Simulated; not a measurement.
# BPt (P1) in the unnamed code: convergence with k mesh

Aim: find how far k mesh must go before the results for BPt settle, at PBE. This setting moves, with any that are tied to it; all else stays.

Everything below comes from runs of the unnamed code. Logs are shortened: lines on timing, memory, paths and dates and some standing lists are left out, and cuts for length are marked.

## 1. The cell of the first run

The typed cell holds 2 atoms: a = 3.204 Å, b = 3.204 Å, c = 3.204 Å, α = 119.60°, β = 119.60°, γ = 90.69°.

The cell was built by a generator and needn't be a form met in nature.

The cell isn't the ideal one: atoms moved at random, drawn with an rms of 0.05 Å.

## 2. With k mesh 3 × 3 × 4

File input.yaml:

```yaml
crystal:
  lattice:
    - [-1.61131955, 1.61131955, 2.25162652]
    - [1.61131955, -1.61131955, 2.25162652]
    - [1.61131955, 1.61131955, -2.25162652]
  atoms:
    - { symbol: B, position: [0.503942, 0.495892, -0.007734] }
    - { symbol: Pt, position: [0.004624, 0.016086, 0.007106] }
hamiltonian:
  xc: pbe
  pseudopotentials: { kind: paw, source: jth }
kpoints:
  mp_grid: { grid: [3, 3, 4] }
scf:
  occupations: { method: gaussian, width: 0.05 }
output:
  forces: true
  stress: true
  eigenvalues: true
```

Potentials or basis: JTH PAW.

On the command line:

```
$ dft run input.yaml --threads 2 --pin off --max-ram 5632MiB --backend cpu --events-out ev --progress --plain --runs-dir out
```

What it wrote:

```text
Warning: the checks of this B dataset prove no rule for summing its radial tables, as where they were carried onto another mesh than they were made on, and Gregory's rule is taken, under which a leading mesh point left out moves its sums only by what lay on the interval it spanned. That does not make them correct, and they differ from Quantum ESPRESSO's on this file; a re-export a fraction of a mesh step off can move them. hamiltonian.pseudopotentials.radial_quadrature: simpson_from_first_knot sums it by `pw.x`'s rule; on a PAW file no value gives `pw.x`'s numbers. What more to know: hamiltonian.pseudopotentials.radial_quadrature, in the input reference
Warning: the checks of this Pt dataset prove no rule for summing its radial tables, as where they were carried onto another mesh than they were made on, and Gregory's rule is taken, under which a leading mesh point left out moves its sums only by what lay on the interval it spanned. That does not make them correct, and they differ from Quantum ESPRESSO's on this file; a re-export a fraction of a mesh step off can move them. hamiltonian.pseudopotentials.radial_quadrature: simpson_from_first_knot sums it by `pw.x`'s rule; on a PAW file no value gives `pw.x`'s numbers. What more to know: hamiltonian.pseudopotentials.radial_quadrature, in the input reference
Warning: RAYON_NUM_THREADS=2 ignored (pool sized by the plan → 2); use --threads N
Engine: dft, aarch64-unknown-linux-gnu
Pseudopotentials: kind: paw
Pseudopotential: B, paw, valence charge 3, recommended cutoff 630 eV (normal), B.paw
Pseudopotential: Pt, paw, valence charge 10, recommended cutoff 750 eV (normal), Pt.paw
Functional definition: PBE
  parameter kappa = 0.804
  parameter beta = 0.06672455060314922
  exchange = pbe_x(kappa = kappa, mu = beta*pi^2/3)
  correlation = pbe_c(beta = beta)
Crystal: 2 atoms, lattice volume = 23.384 Å³
Basis set: ecut = 750 eV, 1067 PW (Γ), exchange–correlation on 60×60×60 points (8 copies of the dense FFT grid, shifted against one another)
Bands: 11, of which v1, the nominal top of the filled ones, is band 7 counted from 1 (6 counted from 0)
Symmetry: 1 space group operations
Space group: P1 (ITA 1), of the structure as read, at distance tolerance 2.9e-5 Å
k-points: 19 of 36 (time reversal used)
Non-local potential: B, projectors of the file, l = 0: 2, l = 1: 2
Non-local potential: Pt, projectors of the file, l = 0: 2, l = 1: 2, l = 2: 2
PAW form: soft (Blöchl's): semilocal exchange-correlation on the pseudo side does not see the compensation charge
PAW one-centre angular grid: B, 110 points (default); XC on 64 Gauss nodes
PAW one-centre angular grid: Pt, 590 points (default); XC on 64 Gauss nodes
Initial density: superposition of atomic densities (chi_scale 0.1, normalization cell, long waves kept (reshape's long-wave potential 0.00 eV rms))
Initial wavefunctions: pseudopotential atomic-orbital guess
Functional: x = pbe(κ = 0.804, μ = 0.2195149727645171), c = pbe(β = 0.06672455060314922)
SCF iter   1: F=—  HF=-10323.874390 eV  |F-HF|=—  |Δ(HF+E_count)|=         —  Δρ=1.24e-1  dr2=4.90e0  ethr=3.10e-3  ⟨swp⟩=10.0  Hψ=2160  notcnv=0
preconditioner: auto → none  [insulator: Δε(μ)=0.148 eV  Ē_g=10.833 eV  σ=0.050 eV  W_gap=0.96  n_scr=8 (ndim 8)  ℏωp=27.7 eV  f_vac=0.000  D(μ)=0.31/eV (n_scr^D=0)  ε∞_Penn≈7.5]
SCF iter   2: F=—  HF=-10322.853814 eV  |F-HF|=—  |Δ(HF+E_count)|=    1.02e0  Δρ=4.96e-2  dr2=7.94e-1  ethr=3.10e-3  ⟨swp⟩=2.9  Hψ=539  notcnv=0  defer=10
SCF iter   3: F=—  HF=-10322.657542 eV  |F-HF|=—  |Δ(HF+E_count)|=   1.96e-1  Δρ=5.45e-3  dr2=4.83e-3  ethr=3.10e-3  ⟨swp⟩=2.7  Hψ=385  notcnv=0  defer=10
SCF iter   4: F=—  HF=-10322.659799 eV  |F-HF|=—  |Δ(HF+E_count)|=   2.26e-3  Δρ=1.62e-3  dr2=5.57e-4  ethr=3.72e-5  ⟨swp⟩=3.1  Hψ=535  notcnv=0  defer=9
SCF iter   5: F=—  HF=-10322.659617 eV  |F-HF|=—  |Δ(HF+E_count)|=   1.82e-4  Δρ=3.47e-4  dr2=3.24e-5  ethr=4.29e-6  ⟨swp⟩=2.4  Hψ=313  notcnv=0  defer=9
SCF iter   6: F=—  HF=-10322.659609 eV  |F-HF|=—  |Δ(HF+E_count)|=   8.73e-6  Δρ=5.52e-5  dr2=5.61e-7  ethr=2.49e-7  ⟨swp⟩=2.6  Hψ=325  notcnv=0  defer=9
SCF iter   7: F=-10322.659609 eV  HF=-10322.659609 eV  |F-HF|=2.16e-8  |Δ(HF+E_count)|=   9.16e-8  Δρ=1.40e-5  dr2=2.95e-8  ethr=7.69e-10  ⟨swp⟩=10.0  Hψ=1376  notcnv=0
SCF 1 converged in 7 iterations: F = -10322.659609 eV  dr2 = 2.95e-8
SCF converged after 7 iterations
Free energy (F): -10322.659609 eV
Harris-Foulkes:  -10322.659609 eV  (|F-HF|=2.16e-8)
Internal energy: -10322.655374 eV  (E = F + TS)
E sigma→0 (E₀):  -10322.657491 eV
Entropy (-TS):   -0.004235 eV (-2.118 meV/atom)
Fermi energy:    15.018212 eV
--- Per-component energies (eV) ---
  E_band       = 130.979264
  E_kinetic    = 261.612453
  E_local      = -221.858797  (includes V_loc(G=0)·N_el)
  E_nonlocal   = 207.089148
  E_hartree    = 75.291633
  E_xc         = -108.574948
  E_vxc        = -128.663736  (∫ρ·V_xc dr)
  E_paw        = -9640.011053  (= ΣΔE_a)
  E_vpaw       = -137.782686  (= ΣTr[D̂ρ^β])
  E_aug_tail   = 0.000063  (compensation charges beyond the density's cutoff)
  E_ewald      = -896.203874
  E_smearing   = -0.004235  (= −TS)
  E_closure    = 0.000000  (closes the sum)
  Σ components = -10322.659609   (vs F -10322.659609, Δ=0.00e0)
--- Forces (eV/Å), atoms counted from 1 ---
  atom   1  B     -0.07450956    -0.22753946     0.05419220
  atom   2  Pt     0.07438716     0.22738173    -0.05418743
  max |Σ_I F_I| component: 1.58e-4 eV/Å
--- Stress (GPa, compression-positive) ---
       -2.894634      -1.230074       1.194594
       -1.230072      -2.425248       1.673151
        1.194630       1.673188      -0.246730
  P = ⅓ Tr σ = -1.8555 GPa (-18.555 kbar)
--- Band table (eV; the first three rows and the last of 19) ---
  k-point 0: bands = ["2.3437", "10.5206", "10.6107", "10.7010", "11.1697", "11.2478", "17.1798", "17.1996", "17.2555", "26.0678", "27.0220"]
  k-point 1: bands = ["4.0757", "8.9558", "9.6912", "11.2130", "11.2409", "11.6038", "16.9837", "17.0142", "19.7749", "24.6052", "28.0923"]
  k-point 2: bands = ["5.2301", "8.9856", "10.4637", "12.0202", "13.0147", "13.0659", "14.6345", "14.6954", "16.1900", "21.6342", "28.7839"]
  k-point 18: bands = ["6.2953", "7.9606", "9.4088", "9.5956", "12.1561", "13.0328", "15.8443", "16.2125", "20.0995", "24.8689", "26.9734"]
```

It took 1 s on 2 threads of Arm Neoverse V2, shared host; peak memory 0.26 GiB.

Results:

| Quantity | Value |
| --- | --- |
| Free energy | -10322.6596 eV |
| Pressure | -1.9 GPa |
| Largest force | 0.245 eV/Å |
| Band gap on the k mesh | none (metal or under the smearing width) |

## 3. With k mesh 4 × 4 × 4

Edit input.yaml of step 2 so:

```diff
@@ -12,3 +12,3 @@
 kpoints:
-  mp_grid: { grid: [3, 3, 4] }
+  mp_grid: { grid: [4, 4, 4] }
 scf:
```

Potentials or basis: JTH PAW.

On the command line:

```
$ dft run input.yaml --threads 2 --pin off --max-ram 5632MiB --backend cpu --events-out ev --progress --plain --runs-dir out
```

Wall time 1.2 s (2 threads of Arm Neoverse V2, shared host); peak memory 0.28 GiB.

Results:

- Free energy: -10322.6658 eV
- Pressure: 0.3 GPa
- Largest force: 0.309 eV/Å
- Band gap on the k mesh: none (metal or under the smearing width)

## 4. With k mesh 5 × 5 × 6

Edit input.yaml of step 3 so:

```diff
@@ -12,3 +12,3 @@
 kpoints:
-  mp_grid: { grid: [4, 4, 4] }
+  mp_grid: { grid: [5, 5, 6] }
 scf:
```

On the command line:

```
$ dft run input.yaml --threads 2 --pin off --max-ram 5632MiB --backend cpu --events-out ev --progress --plain --runs-dir out
```

It took 2.5 s on 2 threads of Arm Neoverse V2, shared host; peak memory 0.32 GiB.

Results:

| Property | Result |
| --- | --- |
| Free energy | -10322.6874 eV |
| Pressure | -0.1 GPa |
| Largest force | 0.118 eV/Å |
| Band gap on the k mesh | none (metal or under the smearing width) |

## 5. With k mesh 6 × 6 × 7

Edit input.yaml of step 4 so:

```diff
@@ -12,3 +12,3 @@
 kpoints:
-  mp_grid: { grid: [5, 5, 6] }
+  mp_grid: { grid: [6, 6, 7] }
 scf:
```

On the command line:

```
$ dft run input.yaml --threads 2 --pin off --max-ram 5632MiB --backend cpu --events-out ev --progress --plain --runs-dir out
```

It took 3.9 s on 2 threads of Arm Neoverse V2, shared host; peak memory 0.36 GiB.

Results:

| Item | Value |
| --- | --- |
| Free energy | -10322.6906 eV |
| Pressure | -0.3 GPa |
| Largest force | 0.171 eV/Å |
| Band gap on the k mesh | none (metal or under the smearing width) |

## 6. With k mesh 7 × 7 × 8

Edit input.yaml of step 5 so:

```diff
@@ -12,3 +12,3 @@
 kpoints:
-  mp_grid: { grid: [6, 6, 7] }
+  mp_grid: { grid: [7, 7, 8] }
 scf:
```

Potentials or basis: JTH PAW.

On the command line:

```
$ dft run input.yaml --threads 2 --pin off --max-ram 5632MiB --backend cpu --events-out ev --progress --plain --runs-dir out
```

It took 5.8 s on 2 threads of Arm Neoverse V2, shared host; peak memory 0.41 GiB.

The run converged. Its results:

```
Free energy            : -10322.6872 eV
Pressure               : 0.1 GPa
Largest force          : 0.129 eV/Å
Band gap on the k mesh : none (metal or under the smearing width)
```

## 7. With k mesh 9 × 9 × 10

Edit input.yaml of step 6 so:

```diff
@@ -12,3 +12,3 @@
 kpoints:
-  mp_grid: { grid: [7, 7, 8] }
+  mp_grid: { grid: [9, 9, 10] }
 scf:
```

On the command line:

```
$ dft run input.yaml --threads 2 --pin off --max-ram 5632MiB --backend cpu --events-out ev --progress --plain --runs-dir out
```

Run time: 12 s. Hardware: 2 threads of Arm Neoverse V2, shared host; peak memory 0.54 GiB.

Results (log left out):

```
Free energy            : -10322.6913 eV
Pressure               : -0.1 GPa
Largest force          : 0.182 eV/Å
Band gap on the k mesh : none (metal or under the smearing width)
```

## 8. With k mesh 11 × 11 × 13

Edit input.yaml of step 7 so:

```diff
@@ -12,3 +12,3 @@
 kpoints:
-  mp_grid: { grid: [9, 9, 10] }
+  mp_grid: { grid: [11, 11, 13] }
 scf:
```

On the command line:

```
$ dft run input.yaml --threads 2 --pin off --max-ram 5632MiB --backend cpu --events-out ev --progress --plain --runs-dir out
```

It took 23 s on 2 threads of Arm Neoverse V2, shared host; peak memory 0.8 GiB.

The run converged. Its results:

```yaml
Free_energy: -10322.6921 eV
Pressure: -0.2 GPa
Largest_force: 0.165 eV/Å
Band_gap_on_the_k_mesh: none (metal or under the smearing width)
```

## 9. With k mesh 14 × 14 × 16

Edit input.yaml of step 8 so:

```diff
@@ -12,3 +12,3 @@
 kpoints:
-  mp_grid: { grid: [11, 11, 13] }
+  mp_grid: { grid: [14, 14, 16] }
 scf:
```

Potentials or basis: JTH PAW.

On the command line:

```
$ dft run input.yaml --threads 2 --pin off --max-ram 5632MiB --backend cpu --events-out ev --progress --plain --runs-dir out
```

Wall time 43 s (2 threads of Arm Neoverse V2, shared host); peak memory 1.3 GiB.

The run converged. Its results:

| Quantity | Value |
| --- | --- |
| Free energy | -10322.6934 eV |
| Pressure | 0.0 GPa |
| Largest force | 0.137 eV/Å |
| Band gap on the k mesh | none (metal or under the smearing width) |

## 10. With k mesh 16 × 16 × 19

Edit input.yaml of step 9 so:

```diff
@@ -12,3 +12,3 @@
 kpoints:
-  mp_grid: { grid: [14, 14, 16] }
+  mp_grid: { grid: [16, 16, 19] }
 scf:
```

On the command line:

```
$ dft run input.yaml --threads 2 --pin off --max-ram 5632MiB --backend cpu --events-out ev --progress --plain --runs-dir out
```

It took 67 s on 2 threads of Arm Neoverse V2, shared host; peak memory 1.9 GiB.

The run converged. Its results:

```yaml
Free_energy: -10322.6944 eV
Pressure: -0.1 GPa
Largest_force: 0.148 eV/Å
Band_gap_on_the_k_mesh: none (metal or under the smearing width)
```

## 11. The series at a glance

```
      k mesh  energy less the tightest run, at zero smearing (meV/atom)  pressure (GPa)  largest force (eV/Å)  SCF cycles  CPU time (s)  peak memory (GiB)
   3 × 3 × 4                                                      18.25           -1.86                 0.245           7           1.8               0.26
   4 × 4 × 4                                                      14.99            0.30                 0.309           7           2.1               0.28
   5 × 5 × 6                                                       3.57           -0.14                 0.118           8           4.6               0.32
   6 × 6 × 7                                                       1.93           -0.28                 0.171           7           7.4               0.36
   7 × 7 × 8                                                       3.78            0.08                 0.129           7            11               0.41
  9 × 9 × 10                                                       1.63           -0.07                 0.182           7            23               0.54
11 × 11 × 13                                                       1.20           -0.20                 0.165           7            46                0.8
14 × 14 × 16                                                       0.52           -0.01                 0.137           7            85                1.3
16 × 16 × 19                                                       0.00           -0.10                 0.148           7           130                1.9
```

Against the tightest run, the energy stays within 1 meV/atom from 14 × 14 × 16 on; the pressure stays within 0.1 GPa from 14 × 14 × 16 on. Not settled before the last step: the largest force (to 0.005 eV/Å). Meshes of other sizes hit other points, so gaps and Fermi surfaces needn't settle smoothly. The tightest run that finished is the yardstick and may itself not be fully converged.
